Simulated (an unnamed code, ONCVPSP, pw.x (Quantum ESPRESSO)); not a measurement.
# pw.x on bcc Pa: one setting changed

Potential: optimised norm-conserving Vanderbilt (ONCV), ONCVPSP 4.0.1, PBE; core [Xe] 4f14 5d10, reference 5f2 6s2 6p6 6d1 7s2; waves: 6s+7s: rc 2.15 bohr, ncon 3, nbas 6, qcut 4.4 1/bohr, 2 projectors; 6p: rc 2.95 bohr, ncon 4, nbas 7, qcut 5 1/bohr, 2 projectors, debl 2.8 Ha; 6d: rc 4.00 bohr, ncon 4, nbas 9, qcut 3.7 1/bohr, 2 projectors, debl 4 Ha; 5f: rc 1.55 bohr, ncon 3, nbas 7, qcut 11.4 1/bohr, 1 projector; local part: polynomial inside 1.15 bohr (lpopt 2, dvloc0 1 Ha); core correction: none.

The reference run (k-mesh 13³, cutoffs 120/480 Ry, Fermi–Dirac 0.01 Ry, mixing_beta 0.4, conv_thr 1e-9, no spin) gives -0.98 GPa at 25.207 Å³/atom, where all-electron LAPW gives -0.78 GPa. This run, with its own iteration cap, changes occupations to fixed, a wrong or extreme entry chosen on purpose.

```
&control
  calculation='scf', prefix='x', pseudo_dir='./', outdir='./tmp', tstress=.true., disk_io='none'
/
&system
  ibrav=0, nat=1, ntyp=1, ecutwfc=120, ecutrho=480, nbnd=14,
  occupations='fixed'
/
&electrons
  conv_thr=1e-09, mixing_beta=0.4, electron_maxstep=70
/
ATOMIC_SPECIES
Pa 1.0 Pa.UPF
CELL_PARAMETERS angstrom
  -1.84708575 1.84708575 1.84708575
  1.84708575 -1.84708575 1.84708575
  1.84708575 1.84708575 -1.84708575
ATOMIC_POSITIONS crystal
Pa 0.0000 0.0000 0.0000
K_POINTS automatic
13 13 13 0 0 0
```

```bash
pw.x < Pa.scf.in > Pa.scf.out
```

Task: How does the run end?

Result: It stops with "electrons: charge is wrong: smearing is needed".

```
Message from routine setup:
     the system is metallic, specify occupations
     Message from routine setup:
     using ibrav=0 with symmetry is DISCOURAGED, use correct ibrav instead
     lattice parameter (alat)  =       6.0457  a.u.
     unit-cell volume          =     170.1053 (a.u.)^3
     number of electrons       =        13.00
     number of Kohn-Sham states=           14
     kinetic-energy cutoff     =     120.0000  Ry
     charge density cutoff     =     480.0000  Ry
     scf convergence threshold =      1.0E-09
     Exchange-correlation= PBE
     number of k points=    84
     iteration #  1     ecut=   120.00 Ry     beta= 0.40
     Error in routine electrons (1):
     charge is wrong: smearing is needed
```

The run took about 8.4 s on one core of a shared host (AMD EPYC 7R13 Processor, 48 threads, 185 GiB, load 18).

Quantum ESPRESSO was version 7.5.
